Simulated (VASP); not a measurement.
# Mg: equation of state in the RPA

Mg, P6_3/mmc (no. 194), 2 atoms in the cell. PBE, RPA total energies; PAW potentials Mg_GW (PBE set).

k mesh of the exchange step: 10 × 10 × 5; Volumes (share of the given one): 0.92, 0.96, 1, 1.04, 1.08.

## Input

INCAR.step1:
```
  ISMEAR = 0
  SIGMA = 0.1
  EDIFF = 1E-8
  PREC = Accurate
  LASPH = T
  LREAL = F
  LCHARG = F
  ENCUT = 200
  GGA = PE
  LWAVE = T
  ALGO = Normal
  KPAR = 8
```

INCAR.step2, as INCAR.step1 but for:
```
- LWAVE = T
- ALGO = Normal
+ ALGO = Eigenval
+ NELM = 1
+ LWAVE = F
+ PRECFOCK = Fast
+ LHFCALC = T
+ AEXX = 1.0
+ ALDAC = 0.0
+ AGGAC = 0.0
```

INCAR.step3:
```
  ISMEAR = 0
  SIGMA = 0.1
  EDIFF = 1E-8
  PREC = Accurate
  LASPH = T
  LREAL = F
  LCHARG = F
  ENCUT = 200
  GGA = PE
  ALGO = ACFDT
  NOMEGA = 16
  LWAVE = F
  PRECFOCK = Fast
  ESF_SPLINES = T
```

KPOINTS:
```
k-points
0
Gamma
  10 10 5
```

POSCAR.step1:
```
Mg
1.0
    3.1213293200      0.0000000000      0.0000000000
   -1.5606646600      2.7031504847      0.0000000000
    0.0000000000      0.0000000000      5.0674795612
Mg
2
Direct
    0.6666666667      0.3333333333      0.7500000000
    0.3333333333      0.6666666667      0.2500000000
```

POSCAR.step4:
```
Mg
1.0
    3.1659257641      0.0000000000      0.0000000000
   -1.5829628820      2.7417721382      0.0000000000
    0.0000000000      0.0000000000      5.1398819084
Mg
2
Direct
    0.6666666667      0.3333333333      0.7500000000
    0.3333333333      0.6666666667      0.2500000000
```

POSCAR.step7:
```
Mg
1.0
    3.2093000000      0.0000000000      0.0000000000
   -1.6046500000      2.7793353284      0.0000000000
    0.0000000000      0.0000000000      5.2103000000
Mg
2
Direct
    0.6666666667      0.3333333333      0.7500000000
    0.3333333333      0.6666666667      0.2500000000
```

POSCAR.step10:
```
Mg
1.0
    3.2515324747      0.0000000000      0.0000000000
   -1.6257662373      2.8159097243      0.0000000000
    0.0000000000      0.0000000000      5.2788644417
Mg
2
Direct
    0.6666666667      0.3333333333      0.7500000000
    0.3333333333      0.6666666667      0.2500000000
```

POSCAR.step13:
```
Mg
1.0
    3.2926954834      0.0000000000      0.0000000000
   -1.6463477417      2.8515579356      0.0000000000
    0.0000000000      0.0000000000      5.3456926050
Mg
2
Direct
    0.6666666667      0.3333333333      0.7500000000
    0.3333333333      0.6666666667      0.2500000000
```

Commands (each step's output is kept before the next begins):
```
cat potpaw_PBE.64/Mg_GW/POTCAR > POTCAR
cp INCAR.step1 INCAR
cp POSCAR.step1 POSCAR
mpirun -np 8 vasp_std > vasp.out
cp INCAR.step2 INCAR
mpirun -np 8 vasp_std > vasp.out
rm WAVECAR CHG
cp INCAR.step3 INCAR
mpirun -np 8 vasp_std > vasp.out
rm WAVECAR CHG
cp INCAR.step1 INCAR
cp POSCAR.step4 POSCAR
mpirun -np 8 vasp_std > vasp.out
cp INCAR.step2 INCAR
mpirun -np 8 vasp_std > vasp.out
rm WAVECAR CHG
cp INCAR.step3 INCAR
mpirun -np 8 vasp_std > vasp.out
rm WAVECAR CHG
cp INCAR.step1 INCAR
cp POSCAR.step7 POSCAR
mpirun -np 8 vasp_std > vasp.out
cp INCAR.step2 INCAR
mpirun -np 8 vasp_std > vasp.out
rm WAVECAR CHG
cp INCAR.step3 INCAR
mpirun -np 8 vasp_std > vasp.out
rm WAVECAR CHG
cp INCAR.step1 INCAR
cp POSCAR.step10 POSCAR
mpirun -np 8 vasp_std > vasp.out
cp INCAR.step2 INCAR
mpirun -np 8 vasp_std > vasp.out
rm WAVECAR CHG
cp INCAR.step3 INCAR
mpirun -np 8 vasp_std > vasp.out
rm WAVECAR CHG
cp INCAR.step1 INCAR
cp POSCAR.step13 POSCAR
mpirun -np 8 vasp_std > vasp.out
cp INCAR.step2 INCAR
mpirun -np 8 vasp_std > vasp.out
rm WAVECAR CHG
cp INCAR.step3 INCAR
mpirun -np 8 vasp_std > vasp.out
```

## Result

- RPA volume at rest (Å³/atom): 23.23
- RPA bulk modulus (GPa): 37
- PBE volume at rest (Å³/atom): 22.95
- PBE bulk modulus (GPa): 36
- Exact exchange without correlation: volume at rest (Å³/atom): 24.77
- Exact exchange without correlation: bulk modulus (GPa): 33

Energy against volume (meV/atom, each curve from its lowest point):

| Volume (Å³/atom) | PBE | Exact exchange, no correlation | RPA total |
|---|---|---|---|
| 21.38 | 13.1 | 58.5 | 19.2 |
| 22.31 | 1.7 | 28.6 | 4.4 |
| 23.24 | 0 | 10.1 | 0 |
| 24.17 | 6.2 | 1.1 | 4.1 |
| 25.1 | 18.9 | 0 | 15.3 |

Limits: The cell is scaled at fixed shape and fixed fractional positions, so the modulus is too large where shape and atoms would relax.

VASP 6.6.1 took 1313 s on 8 cores (Intel Xeon 6975P-C (Granite Rapids)), a shared host.
